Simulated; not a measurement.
The calculation used an electronic-structure code, DFT PBE, scalar-relativistic, plane waves, PAW. All cells share a 420 eV cutoff and Γ-centred k meshes spaced about 0.3 Å⁻¹ or finer (0.25 for metals, 2π included). Collinear spin where magnetic atoms keep a moment.

Temperature and zero-point effects are left out.

Compare these two cells of Co2Si, each relaxed at this level.

A. (ferromagnetic moments up to 0.9 μB)

```
Co Si
1.0
     3.45482    0.00000    0.00000
     0.00000    3.45482    0.00000
     0.00000    0.00000    5.74924
Co Si
4 2
Direct
  0.00000 0.50000 0.34382
  0.50000 0.00000 0.65618
  0.50000 0.50000 0.00000
  0.00000 0.00000 0.00000
  0.00000 0.50000 0.73517
  0.50000 0.00000 0.26483
```

B. (ferromagnetic moments up to 1.1 μB)

```
Co Si
1.0
     5.81524    0.00000    0.00000
    -2.90762    5.03614    0.00000
     0.00000    0.00000    3.46893
Co Si
6 3
Direct
  0.25301 0.00000 0.00000
  0.74699 0.74699 0.00000
  0.00000 0.25301 0.00000
  0.59222 0.00000 0.50000
  0.40778 0.40778 0.50000
  0.00000 0.59222 0.50000
  0.66667 0.33333 0.00000
  0.33333 0.66667 0.00000
  0.00000 0.00000 0.50000
```

Task: Which is lower in energy, and by how much?

Result: B is lower, by 47 meV/atom. A has the Cu2Sb type, space group P4/nmm (No. 129), 11.4 Å³/atom and no gap on its mesh; B has the Fe2P type, space group P-62m (No. 189), 11.3 Å³/atom and no gap. Counting Si atoms around Co (those within 1.25 times the shortest such distance or 1.15 times the sum of covalent radii; a plus sign parts nearer from farther groups; a slash parts the counts of unlike sites), A has Co 4/1+4 and B has Co 4/5. In A, Co on a site of symmetry 4mm is surrounded by 1 Si at 2.25 Å, 4 Si at 2.48 Å and 4 Co at 2.63 Å; around Co on a site of symmetry -4m2 lie 4 Si at 2.30 Å, 4 Co at 2.44 Å and 4 Co at 2.63 Å; around Si lie 5 Co at 2.25–2.30 Å and 4 Co at 2.48 Å. In B, Co on its first site is surrounded by 4 Si at 2.21–2.27 Å and 8 Co at 2.55–2.70 Å; Co on its second site is surrounded by 5 Si at 2.37–2.47 Å and 6 Co at 2.63–2.70 Å; around Si on a site of symmetry -6 lie 3 Co at 2.21 Å and 6 Co at 2.47 Å; 1 more site not described. Both come from trial cells of a structure search, whose lowest cell (Pnma, 10.6 Å³/atom) lies 99 meV/atom below the lower of the two. The part of the Crystallography Open Database at hand lists Co2Si in space group No. 62, which no cell shown has.

The magnetic state reached may not be the lowest. Cells relaxed within their symmetry can be saddle points. Some types were kept out of the candidates beforehand, so the set may lack a known form.

The Fe2P-type cell is favoured over the Cu2Sb-type cell by 47 meV/atom, yet neither is the ground state: the Pnma cell lies a further 99 meV/atom down, in line with the orthorhombic structure known for Co2Si.

The number of Co–Si contacts doesn't explain the order, since Co averages the same number of Si neighbours in both cells and Si has nine Co neighbours on average. The difference lies more in the metal framework. B gives Co more Co neighbours on average, at 2.55–2.70 Å, whereas A concentrates its metal bonding in a square net with short 2.44 Å contacts. This suggests that B better combines Co 3d–Si 3p hybridisation with delocalised Co–Co bonding, although differing exchange energies may also contribute.

The Pnma cell is also clearly denser, at 10.6 Å³/atom, so moderate compression should reinforce its preference rather than stabilise either competitor.

Timing: 3 of the runs behind this (PBE cell relaxation; inputs of 6 to 12 atoms) needed 3.6 to 7.5 min of wall time each, on 1 to 4 threads of Arm Neoverse V2. Launch command of the longest: `dft run input.yaml --threads 1 --pin off --max-ram 2560MiB --backend cpu --events-out ev --progress --plain --runs-dir out`. The hosts were shared with other jobs. The program was a development build.
